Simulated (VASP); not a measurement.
# WS₂: transport in the constant relaxation-time approximation, 8 variants

WS₂, P6_3/mmc (no. 194), 6 atoms in the cell.

| Functional | Variation | Dense mesh (KPOINTS_ELPH) | Electron mobility at 300 K (cm^2/(V s)) | Hole mobility at 300 K (cm^2/(V s)) | Electrons less holes for that mobility (10^18 cm^-3) | Holes less electrons for that mobility (10^18 cm^-3) | Seebeck coefficient under electron doping at 300 K (uV/K) | Time (s) |
|---|---|---|---|---|---|---|---|---|
| PBE | as recommended | 29 × 29 × 7 | 39 | 36 | 1.00 | 1.00 | -561 | 125 |
| PBEsol | as recommended | 29 × 29 × 7 | 40 | 36 | 1.00 | 1.00 | -554 | 116 |
| LDA | as recommended | 29 × 29 × 7 | 40 | 36 | 1.00 | 1.00 | -550 | 114 |
| r2SCAN | as recommended | 29 × 29 × 7 | 40 | 38 | 1.00 | 1.00 | -567 | 328 |
| PBE | range of temperatures, another relaxation time | 29 × 29 × 7 | 19 | 18 | 1.00 | 1.00 | -561 | 123 |
| PBE | linear energy grid | 29 × 29 × 7 | 39 | 36 | 1.00 | 1.00 | -561 | 108 |
| PBE | band velocities written | 10 × 10 × 3 | 102 | 49 | 1.00 | 1.00 | -509 | 22 |
| PBE | carriers typed another way | 29 × 29 × 7 | 39 | 36 | 1.00 | 1.00 | -561 | 118 |

Limits: Conductivity, mobility and heat conductivity scale with the typed relaxation time, here the same at all temperatures, so the change of scattering with temperature is missing; runs without spin-orbit coupling miss its shifts and splittings of the bands, which are large with heavy elements; convergence in the dense mesh isn't shown: a finer one can change the values by tens of percent, and electrons in a sharp valley severalfold.

## Input of the first row

INCAR:
```
SYSTEM = WS2
PREC     = Accurate       ! precision mode
ENCUT    = 340            ! plane-wave cutoff, eV
EDIFF    = 1E-8           ! SCF threshold, eV
LREAL    = .FALSE.        ! projectors in reciprocal space
LASPH    = .TRUE.         ! aspherical terms in the spheres
LWAVE    = .FALSE.        ! write WAVECAR
LCHARG   = .FALSE.        ! write CHGCAR
ALGO     = Normal         ! electronic algorithm
NELM     = 100            ! most SCF steps
ISMEAR   = 0              ! smearing method
SIGMA    = 0.01           ! smearing width, eV
EFERMI   = MIDGAP       
GGA      = PE             ! functional
ELPH_MODE= TRANSPORT    
ELPH_SCATTERING_APPROX= CRTA         
TRANSPORT_RELAXATION_TIME= 1E-14        
ELPH_ISMEAR= -24          
ELPH_SELFEN_TEMPS= 150 300 450 600
ELPH_SELFEN_CARRIER_DEN= -1e19 -1e18 -1e16 1e16 1e18 1e19
TRANSPORT_NEDOS= 2001         
ELPH_FERMI_NEDOS= 2001         
KPAR     = 4             
```

KPOINTS:
```
k-points
0
Gamma
  7 7 2
```

KPOINTS_ELPH:
```
Automatic mesh
0
Gamma
  29 29 7
  0 0 0
```

POSCAR:
```
WS2
1.0
    3.1800000000      0.0000000000      0.0000000000
   -1.5900000000      2.7539607840      0.0000000000
    0.0000000000      0.0000000000     12.5000000000
W S
2 4
Direct
    0.6666666667      0.3333333333      0.7500000000
    0.3333333333      0.6666666667      0.2500000000
    0.6666666667      0.3333333333      0.3750000000
    0.3333333333      0.6666666667      0.8750000000
    0.6666666667      0.3333333333      0.1250000000
    0.3333333333      0.6666666667      0.6250000000
```

Commands:
```
cat potpaw_PBE.64/W_sv/POTCAR potpaw_PBE.64/S/POTCAR > POTCAR
mpirun -np 4 vasp_std > vasp.out
```

Changes of the last row against the first:
```
- ELPH_SELFEN_CARRIER_DEN = -1e19 -1e18 -1e16 1e16 1e18 1e19
+ ELPH_SELFEN_CARRIER_DEN_RANGE = -1e21 -1e17 5 1e17 1e21 5
```

VASP 6.6.1 took 125 s on 4 cores (Intel Xeon Platinum 8488C (Sapphire Rapids)), a shared host.
